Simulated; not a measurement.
Structure relaxation of Sc3TeIr

Theory: DFT PBE, scalar-relativistic, plane waves, PAW. Cutoff 420 eV, Γ-centred k mesh, Gaussian smearing, no spin polarisation in the final step.

Sc3TeIr was placed on the tetragonal perovskite structure type (P4mm, No. 99), with Te in place of Ba, Ir in place of Ti, Sc in place of O, at a guessed volume.

```
CELL_PARAMETERS angstrom
4.45604 0.00000 0.00000
0.00000 4.45604 0.00000
0.00000 0.00000 4.51188
ATOMIC_POSITIONS crystal
Sc 0.50000 0.50000 0.97500
Sc 0.00000 0.50000 0.48500
Sc 0.50000 0.00000 0.48500
Te 0.00000 0.00000 0.00000
Ir 0.50000 0.50000 0.51500
```

Cell and atoms relax at zero pressure; the relaxation can't lower the symmetry of the start. After a coarse first stage the cell is made exact in the group found at 0.06 Å.

The zero of energy is the elements' standard structures at the same level; no fitted shifts are applied.

Which crystal results?

It keeps P4mm (No. 99). The result still has the tetragonal perovskite structure. Conventional cell: a = 5.043 Å, c = 5.199 Å. Around Sc on Wyckoff site b (1 atom of the primitive cell) lie 2 Ir at 2.58–2.62 Å; around Sc on Wyckoff site c (2 atoms of the primitive cell) lie 2 Ir at 2.53 Å; Te has 4 Sc at 3.23 Å and 4 Sc at 3.59 Å (next Sc at 4.06 Å); Ir is coordinated by 6 Sc at 2.53–2.62 Å.

```
Sc Te Ir
1.0
     5.04329    0.00000    0.00000
     0.00000    5.04329    0.00000
     0.00000    0.00000    5.19911
Sc Te Ir
3 1 1
Direct
  0.50000 0.50000 0.98896
  0.00000 0.50000 0.45510
  0.50000 0.00000 0.45510
  0.00000 0.00000 0.06786
  0.50000 0.50000 0.49298
```

What are its volume, energy, density and gap?

The volume per atom is 26.45 Å³. The density is 5.71 g/cm³. The energy over the elements is -0.52 eV/atom and the gap on the 8×8×8 mesh is 0 eV (a metal).

The final run used a 8×8×8 mesh on its 5-atom cell and 0.10 eV smearing. The k mesh leaves about 4 meV/atom of noise in metals. Spin–orbit coupling is left out. Symmetry constrained the relaxation, so the result can be a saddle point. The steps took about 13 core-minutes in all.